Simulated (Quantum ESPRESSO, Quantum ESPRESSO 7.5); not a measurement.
**Complex bands of BeSe, zinc blende type, lattice constant set to 5.076 Å**

Wanted: the complex band structure of BeSe, zinc blende type, lattice constant set to 5.076 Å, as for a tunnel barrier.

Calculated with Quantum ESPRESSO 7.5; plane-wave DFT, LDA, PseudoDojo norm-conserving pseudopotentials.

The structure was built from a prototype and need not be the compound's stable phase.

## 1. The starting structure

Symmetry: F-43m, No. 216, cubic system. Conventional cell: a = 5.076 Å, b = 5.076 Å, c = 5.076 Å, α = 90.00°, β = 90.00°, γ = 90.00°. Be has 4 Se at 2.20 Å nearest. Se has 4 Be at 2.20 Å nearest. Farther neighbours and most contacts between anions are not listed.

## 2. Ground state

pwcond needs a cell whose third axis lies along the current and stands perpendicular to the other two.

scf.in reads:

```
&control
  prefix = 'scf'
  outdir = './out'
  pseudo_dir = './pseudo'
  calculation = 'scf'
  tprnfor = .true.
/
&system
  ibrav = 0
  nat = 4
  ntyp = 2
  ecutwfc = 78
  ecutrho = 312
  occupations = 'fixed'
  nbnd = 24
/
&electrons
  conv_thr = 1e-09
  mixing_beta = 0.6
  electron_maxstep = 120
/
ATOMIC_SPECIES
  Be  9.0122  Be.dojo-sr-lda-0.4.1-standard.upf
  Se  78.9710  Se.dojo-sr-lda-0.4.1-standard.upf
CELL_PARAMETERS angstrom
  3.58927402130291 0.00000000000000 0.00000000000000
  0.00000000000000 3.58927402130291 0.00000000000000
  0.00000000000000 0.00000000000000 5.07600000000000
ATOMIC_POSITIONS crystal
  Be  0.000000000000 0.000000000000 0.000000000000
  Se  0.500000000000 0.000000000000 0.250000000000
  Be  0.500000000000 0.500000000000 0.500000000000
  Se  0.000000000000 0.500000000000 0.750000000000
K_POINTS automatic
  8 8 6 0 0 0
```

On the command line:

```sh
> OMP_NUM_THREADS=1 mpirun -n 2 pw.x -nk 2 -in scf.in > scf.out
```

Log:

```text
Program PWSCF v.7.5 starts
[citation notice left out]

     Parallel version (MPI & OpenMP), running on       2 processor cores
     Number of MPI processes:                 2
     Threads/MPI process:                     1

     MPI processes distributed on     1 nodes
[...]
Current dimensions of program PWSCF are:
     Max number of different atomic species (ntypx) = 10
     Max number of k-points (npk) =  40000
     Max angular momentum in pseudopotentials (lmaxx) =  4
     Found identity + ( -0.5000 -0.5000 -0.5000) symmetry
     This is a supercell, fractional translations are disabled
     Message from routine setup:
     using ibrav=0 with symmetry is DISCOURAGED, use correct ibrav instead

     K-points division:     npool     =       2
     Subspace diagonalization in iterative solution of the eigenvalue problem:
     a serial algorithm will be used

     G-vector sticks info
     --------------------
     sticks:   dense  smooth     PW     G-vecs:    dense   smooth      PW
     Sum        1137    1137    341                40949    40949    6569

     Using Slab Decomposition

     bravais-lattice index     =            0
     lattice parameter (alat)  =       6.7827  a.u.
     unit-cell volume          =     441.2975 (a.u.)^3
     number of atoms/cell      =            4
     number of atomic types    =            2
     number of electrons       =        40.00
     number of Kohn-Sham states=           24
     kinetic-energy cutoff     =      78.0000  Ry
     charge density cutoff     =     312.0000  Ry
     scf convergence threshold =      1.0E-09
     mixing beta               =       0.6000
     number of iterations used =            8  plain     mixing
     Exchange-correlation= SLA  PW   NOGX NOGC
                           (   1   4   0   0   0   0   0)

     celldm(1)=   6.782745  celldm(2)=   0.000000  celldm(3)=   0.000000
     celldm(4)=   0.000000  celldm(5)=   0.000000  celldm(6)=   0.000000

     crystal axes: (cart. coord. in units of alat)
               a(1) = (   1.000000   0.000000   0.000000 )
               a(2) = (   0.000000   1.000000   0.000000 )
               a(3) = (   0.000000   0.000000   1.414214 )

     reciprocal axes: (cart. coord. in units 2 pi/alat)
               b(1) = (  1.000000  0.000000  0.000000 )
               b(2) = (  0.000000  1.000000  0.000000 )
               b(3) = (  0.000000  0.000000  0.707107 )

     PseudoPot. # 1 for Be read from file:
     ./pseudo/Be.dojo-sr-lda-0.4.1-standard.upf
     Pseudo is Norm-conserving, Zval =  4.0
     Generated using ONCVPSP code by D. R. Hamann
     Using radial grid of 1358 points,  4 beta functions with:
                l(1) =   0
                l(2) =   0
                l(3) =   1
                l(4) =   1

     PseudoPot. # 2 for Se read from file:
     ./pseudo/Se.dojo-sr-lda-0.4.1-standard.upf
     Pseudo is Norm-conserving + core correction, Zval = 16.0
     Generated using ONCVPSP code by D. R. Hamann
     Using radial grid of 1198 points,  6 beta functions with:
                l(1) =   0
                l(2) =   0
                l(3) =   1
                l(4) =   1
                l(5) =   2
                l(6) =   2

     atomic species   valence    mass     pseudopotential
     Be                4.00     9.01220     Be( 1.00)
     Se               16.00    78.97100     Se( 1.00)

      8 Sym. Ops. (no inversion) found

   Cartesian axes

     site n.     atom                  positions (alat units)
         1        Be     tau(   1) = (   0.0000000   0.0000000   0.0000000  )
         2        Se     tau(   2) = (   0.5000000   0.0000000   0.3535534  )
         3        Be     tau(   3) = (   0.5000000   0.5000000   0.7071068  )
         4        Se     tau(   4) = (   0.0000000   0.5000000   1.0606602  )

     number of k points=    60
                       cart. coord. in units 2pi/alat
        k(    1) = (   0.0000000   0.0000000   0.0000000), wk =   0.0052083
        k(    2) = (   0.0000000   0.0000000   0.1178511), wk =   0.0104167
        k(    3) = (   0.0000000   0.0000000   0.2357023), wk =   0.0104167
        k(    4) = (   0.0000000   0.0000000  -0.3535534), wk =   0.0052083
        k(    5) = (   0.0000000   0.1250000   0.0000000), wk =   0.0208333
        k(    6) = (   0.0000000   0.1250000   0.1178511), wk =   0.0416667
        k(    7) = (   0.0000000   0.1250000   0.2357023), wk =   0.0416667
        k(    8) = (   0.0000000   0.1250000  -0.3535534), wk =   0.0208333
        k(    9) = (   0.0000000   0.2500000   0.0000000), wk =   0.0208333
        k(   10) = (   0.0000000   0.2500000   0.1178511), wk =   0.0416667
[...]
k(   60) = (  -0.5000000  -0.5000000  -0.3535534), wk =   0.0052083

     Dense  grid:    40949 G-vectors     FFT dimensions: (  40,  40,  54)

     Estimated max dynamical RAM per process >      97.05 MB

     Estimated total dynamical RAM >     184.10 MB

     Initial potential from superposition of free atoms

     starting charge      39.9995, renormalised to      40.0000
     Starting wfcs are   22 randomized atomic wfcs +    2 random wfcs

     total cpu time spent up to now is        4.3 secs

     per-process dynamical memory:    85.5 Mb

     Self-consistent Calculation

     iteration #  1     ecut=    78.00 Ry     beta= 0.60
     Davidson diagonalization with overlap
     ethr =  1.00E-02,  avg # of iterations =  5.3

     Threshold (ethr) on eigenvalues was too large:
     Diagonalizing with lowered threshold

     Davidson diagonalization with overlap
     ethr =  1.69E-04,  avg # of iterations =  5.2

     total cpu time spent up to now is       31.0 secs

     total energy              =    -540.28473583 Ry
     estimated scf accuracy    <       0.07403260 Ry

     iteration #  2     ecut=    78.00 Ry     beta= 0.60
[...]
total energy              =    -540.28647917 Ry
     estimated scf accuracy    <       0.00545183 Ry

     iteration #  3     ecut=    78.00 Ry     beta= 0.60
[...]
c_bands:  1 eigenvalues not converged
[...]
total energy              =    -540.28706008 Ry
     estimated scf accuracy    <       0.00011847 Ry

     iteration #  4     ecut=    78.00 Ry     beta= 0.60
[...]
total energy              =    -540.28708141 Ry
     estimated scf accuracy    <       0.00001050 Ry

     iteration #  5     ecut=    78.00 Ry     beta= 0.60
[...]
total energy              =    -540.28708211 Ry
     estimated scf accuracy    <       0.00000055 Ry

     iteration #  6     ecut=    78.00 Ry     beta= 0.60
[...]
total energy              =    -540.28708229 Ry
     estimated scf accuracy    <       0.00000007 Ry

     iteration #  7     ecut=    78.00 Ry     beta= 0.60
[...]
total energy              =    -540.28708229 Ry
     estimated scf accuracy    <       0.00000001 Ry

     iteration #  8     ecut=    78.00 Ry     beta= 0.60
[...]
End of self-consistent calculation

          k = 0.0000 0.0000 0.0000 (  5175 PWs)   bands (ev):

   -90.1647 -90.1641 -39.1254 -39.1253 -39.1253 -39.1253 -39.1230 -39.1230
   -39.1170 -39.1166 -39.1165 -39.1154  -6.2658  -4.3493   2.5695   5.0263
     5.0263   7.8340   7.8340   7.8340  10.2323  11.9898  12.2946  12.7933

          k = 0.0000 0.0000 0.1179 (  5151 PWs)   bands (ev):

   -90.1645 -90.1642 -39.1254 -39.1252 -39.1250 -39.1250 -39.1231 -39.1231
   -39.1170 -39.1165 -39.1164 -39.1156  -6.1691  -4.5291   2.8764   5.1499
     5.1499   7.2482   7.5072   7.5072  10.4208  12.1541  12.3720  13.1977

          k = 0.0000 0.0000 0.2357 (  5187 PWs)   bands (ev):

   -90.1645 -90.1644 -39.1254 -39.1252 -39.1247 -39.1247 -39.1237 -39.1237
   -39.1170 -39.1167 -39.1163 -39.1159  -5.8895  -4.9632   3.6878   5.5131
     5.5131   6.0597   6.8073   6.8073  10.9027  12.0086  12.6965  14.1066

          k = 0.0000 0.0000-0.3536 (  5114 PWs)   bands (ev):

   -90.1643 -90.1642 -39.1252 -39.1252 -39.1241 -39.1241 -39.1241 -39.1241
   -39.1166 -39.1166 -39.1160 -39.1160  -5.4625  -5.4625   4.8044   4.8044
     6.0879   6.0879   6.0879   6.0879  11.4798  11.4798  13.6259  13.6259

          k = 0.0000 0.1250 0.0000 (  5159 PWs)   bands (ev):

   -90.1645 -90.1642 -39.1253 -39.1252 -39.1251 -39.1250 -39.1232 -39.1231
   -39.1170 -39.1165 -39.1164 -39.1156  -6.1574  -4.3411   2.6917   4.4581
     5.1450   6.9414   7.4538   7.7780  10.7517  12.4839  12.6363  12.9242

          k = 0.0000 0.1250 0.1179 (  5158 PWs)   bands (ev):

   -90.1644 -90.1643 -39.1252 -39.1251 -39.1250 -39.1250 -39.1233 -39.1233
   -39.1169 -39.1164 -39.1164 -39.1157  -6.0636  -4.5059   2.9031   4.6735
     5.2647   6.2124   7.4874   7.6001  10.9268  12.4252  12.7937  13.1487

[...]
highest occupied, lowest unoccupied level (ev):     7.8340   10.2323

!    total energy              =    -540.28708229 Ry
     estimated scf accuracy    <          7.6E-10 Ry

     The total energy is the sum of the following terms:
     one-electron contribution =    -306.94464674 Ry
     hartree contribution      =     152.93855626 Ry
     xc contribution           =    -104.85998730 Ry
     ewald contribution        =    -281.42100451 Ry

     convergence has been achieved in   8 iterations

     Forces acting on atoms (cartesian axes, Ry/au):

     atom    1 type  1   force =     0.00000000    0.00000000    0.00000000
     atom    2 type  2   force =     0.00000000    0.00000000    0.00002054
     atom    3 type  1   force =     0.00000000    0.00000000    0.00000000
     atom    4 type  2   force =     0.00000000    0.00000000   -0.00002054

     Total force =     0.000029     Total SCF correction =     0.000023
     SCF correction compared to forces is large: reduce conv_thr to get better values

[...]
=------------------------------------------------------------------------------=
   JOB DONE.
=------------------------------------------------------------------------------=
```

The job ended after 1.8 min (2 MPI ranks of Arm Neoverse N1, shared host; peak memory 0.26 GiB; 3.1 min of CPU time).

Read from the output:

- free energy: -7350.9802 eV
- valence top, on the run's zero: 7.834 eV
- conduction bottom, on the run's zero: 10.23 eV
- gap by band count: 2.398 eV

The run needed 8 iterations to bring the estimated error under 1e-09 Ry.

(Continued in part 2 of 2.)

[Logs are printed without paths, hosts, clocks, repeated set-up lines and the standing remarks that a program may print on its own settings, such as how far it seeks lower states.]

[Hosts, paths, dates, database ids (printed as entryN), source tags and the programs' standing remarks are cut or masked in the printed files.]

[Maps of the electrostatic potential energy from the unnamed code leave out the sawtooth potential of an applied field or a dipole correction, so their vacuum need not be flat; planar profiles and work functions include it.]
